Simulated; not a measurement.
Input of a run:

The input input.yaml:

```yaml
crystal:
  lattice:
    - [3.38139041, 0.0, 0.0]
    - [0.0, 3.38139041, 0.0]
    - [0.0, 0.0, 3.38139041]
  atoms:
    - { symbol: Hg, position: [0.5, 0.5, 0.5] }
    - { symbol: O, position: [0.0, 0.0, 0.0] }
hamiltonian:
  xc: revpbe
  pseudopotentials: { kind: paw }
kpoints:
  mp_grid: { grid: [8, 8, 8] }
scf:
  occupations: { method: fermi_dirac, width: 0.05 }
output:
  forces: true
  stress: true
  eigenvalues: true
relax:
  f_tol: 0.01
  max_steps: 40
  cell: { stress_tol: 0.05 }
```

Potentials or basis: built-in PAW.

Run with:

```sh
$ dft run input.yaml --threads 2 --pin off --max-ram 5632MiB --backend cpu --events-out ev --progress --plain --runs-dir out
```

Task: What does it give for the relaxed volume?

Result: 14.16 Å³/atom.

Task: What does it give for the relaxed cell?

Result: a = 3.048 Å, b = 3.048 Å, c = 3.048 Å, α = 90.00°, β = 90.00°, γ = 90.00°.

Task: What does it give for the space group after relaxing (to 0.05 Å)?

Result: Pm-3m (No. 221).

Step by step:
```tsv
step	energy change (eV)	largest force (eV/Å)	volume (Å³)
1	0.0000	0.0000	38.66
2	-0.4432	0.0000	33.28
3	-0.6497	0.0000	28.42
4	-0.6430	0.0000	28.42
5	-0.6434	0.0000	28.29
6	-0.6434	0.0000	28.31
7	-0.6432	0.0000	28.31
```

Caveat: the volume moved by over 15 %; the plane-wave basis is chosen anew once the cell has moved, so the energies of steps on either side of that aren't comparable; the pressure holds a Pulay correction of +0.4 GPa for the finite cutoff; the PAW data sets come from PBE, with cores solved anew for the run's functional, which leaves a small shift of forces and pressure. Spin-orbit coupling is left out, which matters for the levels of Hg.

Timing: the revPBE cell relaxation behind this (2 atoms in its input) needed 4.4 s (wall time) on 2 threads of Arm Neoverse V2, with a peak memory of 0.3 GiB. The host was shared, and the program was a development build.
